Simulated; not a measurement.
**Bi started on an O site next to H started midway between two neighbours in bixbyite In2O3, 81 atoms, charge −1 (first site at 0.610, 0.345, 0.382 in fractions of the cell)**

All numbers come from an electronic-structure code (PAW, plane waves, no spin–orbit coupling) at the single k point (¼, ¼, ¼) without its symmetry partners. The atoms were relaxed with PBEsol in a fixed cell; other functionals are single points on those atoms unless said otherwise. The valence top and gap of the host come from its small cell on a dense mesh, with the band extrema sought between the mesh points, lined up by the mean potential, PBEsol gap 1.04 eV, r²SCAN gap 1.65 eV. The charge correction uses an assumed dielectric constant of 9.

Cell: a = 10.161 Å, b = 10.161 Å, c = 10.161 Å, α = 90.00°, β = 90.00°, γ = 90.00°.

Nearest atoms after relaxation, from the placed atom (for vacancies from the middle of the vacant sites): H at 1.85 Å, O at 2.32 Å, In at 2.74 Å, In at 2.79 Å, O at 2.84 Å, In at 2.95 Å, In at 3.18 Å, O at 3.21 Å.

Chemical potentials μ are those of reference phases of the elements at zero temperature by the same functional (the usual solids, diamond for C, grey Sn, and the molecules H2, N2, O2, F2, Cl2, Br2 and S8).

```csv
functional,E(defect) − E(host) − Σ nμ + q·E_VBM (eV),monopole (eV),alignment (eV),formation energy at E_F = VBM (eV),moment (μB),"wall time, shared host"
PBEsol,11.51,0.22,-0.21,11.52,1.0,35 s on NVIDIA GB200 (relaxation)
```

(1) Estimate the formation energy and moment that r²SCAN gives on these atoms.

(2) How does the monopole term follow by hand for this cubic cell?

r²SCAN one-electron levels near the gap (the ten most localised at most), from the host's valence top, not corrected for the charge's images:

```csv
level (eV),spin,filling,atoms sharing it,element of the atom with most weight
0.08,up,1.00,35.0,spread
0.11,up,1.00,30.0,spread
0.13,up,1.00,33.3,spread
0.13,down,1.00,34.2,spread
0.18,up,1.00,27.8,spread
0.20,down,1.00,26.5,spread
0.37,up,1.00,18.0,O
0.40,down,1.00,17.9,H
1.70,up,1.00,8.9,Bi
1.77,down,1.00,9.0,Bi
```

The charge may sit partly in a band of the host, at the cell's one k point and not at the band edge; then the formation energy is too high and the charge correction doesn't apply as it stands.

All elements are taken at their own reference at once; growth conditions shift these energies, within the limits that competing phases set.

One k point and a cell of this size can leave errors of several tenths of an eV in such numbers.

Answers

(1) 13.18 eV at E_F = VBM (13.17 eV before the monopole term 0.22 eV and the alignment -0.21 eV), moment 1.0 μB.

(2) q²·α·e²/(4πε₀)/(2εL) with the Madelung constant α = 2.837 and e²/4πε₀ = 14.40 eV·Å: 1 × 2.837 × 14.40 / (2 × 9 × 10.161) = 0.22 eV.
